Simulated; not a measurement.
All numbers below come from DFT PBE, scalar-relativistic, plane waves, PAW. Settings: cutoff 420 eV, Γ-centred meshes spaced at most about 0.3 Å⁻¹ (2π included), Gaussian smearing. No spin polarisation.

Each guess is relaxed in cell and atoms at zero pressure, on a coarse mesh first where it starts far from rest and then on a converged one. The steps can't lower the symmetry of the start, but it can rise. Energies are static (0 K, no zero-point motion).

Two unrelaxed guesses for SnGe₃O₈:

A.

```yaml
crystal:
  lattice:
    - [-3.29694, 3.46602, 3.46602]
    - [3.29694, -3.46602, 3.46602]
    - [3.29694, 3.46602, -3.46602]
  atoms:
    - { symbol: Sn, position: [0.00000, 0.50000, 0.50000] }
    - { symbol: Ge, position: [0.00000, 0.00000, 0.00000] }
    - { symbol: Ge, position: [0.50000, 0.25000, 0.75000] }
    - { symbol: Ge, position: [0.50000, 0.75000, 0.25000] }
    - { symbol: O, position: [0.69438, 0.00000, 0.69438] }
    - { symbol: O, position: [0.69438, 0.50000, 0.19438] }
    - { symbol: O, position: [0.19438, 0.94438, 0.75000] }
    - { symbol: O, position: [0.19438, 0.44438, 0.25000] }
    - { symbol: O, position: [0.30562, 0.00000, 0.30562] }
    - { symbol: O, position: [0.30562, 0.50000, 0.80562] }
    - { symbol: O, position: [0.80562, 0.55562, 0.75000] }
    - { symbol: O, position: [0.80562, 0.05562, 0.25000] }
```

B.

```yaml
crystal:
  lattice:
    - [3.82615, 2.20903, 3.12404]
    - [-3.82615, 2.20903, 3.12404]
    - [0.00000, -4.41806, 3.12404]
  atoms:
    - { symbol: Sn, position: [0.50000, 0.50000, 0.50000] }
    - { symbol: Ge, position: [0.00000, 0.00000, 0.50000] }
    - { symbol: Ge, position: [0.00000, 0.50000, 0.00000] }
    - { symbol: Ge, position: [0.50000, 0.00000, 0.00000] }
    - { symbol: O, position: [0.34170, 0.65830, 0.84170] }
    - { symbol: O, position: [0.65830, 0.84170, 0.34170] }
    - { symbol: O, position: [0.15830, 0.15830, 0.15830] }
    - { symbol: O, position: [0.84170, 0.34170, 0.65830] }
    - { symbol: O, position: [0.65830, 0.34170, 0.15830] }
    - { symbol: O, position: [0.34170, 0.15830, 0.65830] }
    - { symbol: O, position: [0.84170, 0.84170, 0.84170] }
    - { symbol: O, position: [0.15830, 0.65830, 0.34170] }
```

Problem. Which guess leads to the lower structure, and by how much?

Solution. A ends lower, by 143 meV/atom. A: Immm at 13.2 Å³/atom → Immm at 10.5 Å³/atom; B: R-3 at 13.2 Å³/atom → R-3 at 9.6 Å³/atom. Counting O atoms around Ge and Sn (those within 1.25 times the shortest such distance or 1.15 times the sum of covalent radii, 1.27 where that leaves under three; a plus sign parts nearer from farther groups), the end of A has Sn 6, Ge 6 and the end of B has Sn 6+2, Ge 6. End of A. Conventional cell: a = 5.986 Å, b = 6.429 Å, c = 6.530 Å. Sn is surrounded by 6 O at 2.04–2.06 Å; around Ge on a site of symmetry mmm lie 4 O at 1.89 Å and 2 O at 2.04 Å; O on a site of symmetry mm2 is surrounded by 3 Ge at 1.95–2.04 Å; 3 more sites not described. End of B. Conventional cell: a = 7.062 Å, c = 8.024 Å. Sn has 6 O at 2.14 Å and 2 O at 2.58 Å; Ge has 4 O at 1.88–1.92 Å and 2 O at 2.04 Å; O on a site of symmetry 1 has 2 Ge at 1.88–1.92 Å and 1 Sn at 2.14 Å; 1 more site not described.

Shaken at random and relaxed again, the end of A came back. Shaken at random and relaxed again, the end of B came back. Neither end is the lowest form computed: that has Sn and Ge ordered on rutile sites, space group Cmmm (No. 65) and lies 3 meV/atom below the better end. Some structure types and database cells were kept out of the candidates from the start, so a known form may be missing.
